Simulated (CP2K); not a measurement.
The system is RuN.

```
Ru N
1.0
     3.18882    0.00000    0.00000
     1.59441    2.76160    0.00000
     1.59441    0.92053    2.60366
Ru N
1 1
Direct
  0.50000 0.50000 0.50000
  0.00000 0.00000 0.00000
```

The cell comes from a database or a generator and needn't be the stable form of this composition.

- Program: CP2K 2026.2
- Task: single point
- Functional: PBE
- Potentials or basis: POTENTIAL_UZH Ru GTH-PBE-q16, N GTH-PBE-q5; TZVP-MOLOPT-PBE-GTH basis
- Density cutoff: 6123 eV
- k mesh: 10 × 10 × 10
- Occupations: fermi-dirac, width 0.05 eV
- Spin: no spin polarisation

On this cell: pressure -28.5 GPa; largest force zero by symmetry; band gap on the k mesh none (metal or under the smearing width).

The same run follows on a disturbed copy (atoms moved at random, drawn with an rms of 0.05 Å):

```
Ru N
1.0
     3.18882    0.00000    0.00000
     1.59441    2.76160    0.00000
     1.59441    0.92053    2.60366
Ru N
1 1
Direct
  0.50538 0.49032 0.49995
  0.00540 0.00823 0.00034
```

**Question.** What changes?

**Answer.** The energy (extrapolated to zero smearing) moves by -6.6 meV/atom; pressure -28.2 GPa; largest force 0.489 eV/Å; band gap on the k mesh none (metal or under the smearing width).

Forces on the atoms (eV/Å):
```
Ru  -0.247 -0.422 -0.009
N    0.247  0.421  0.007
```

The energy falls, though the first cell shows no forces: that form is unstable against this distortion, unless noise or another electronic state is at work.

Caveats: the basis of atomic orbitals isn't converged, which shifts pressures, moduli and gaps; the pressure on the cell as given is tens of GPa (some runs).

Of two timed runs behind this (PBE single point; inputs of 2 atoms), the shorter took 79 s of wall time and the longer 2.2 min, on one thread of Arm Neoverse V2. Launch command: `OMP_NUM_THREADS=1 cp2k.psmp -i run_scf.inp -o run_scf.out`. The hosts were shared with other jobs.
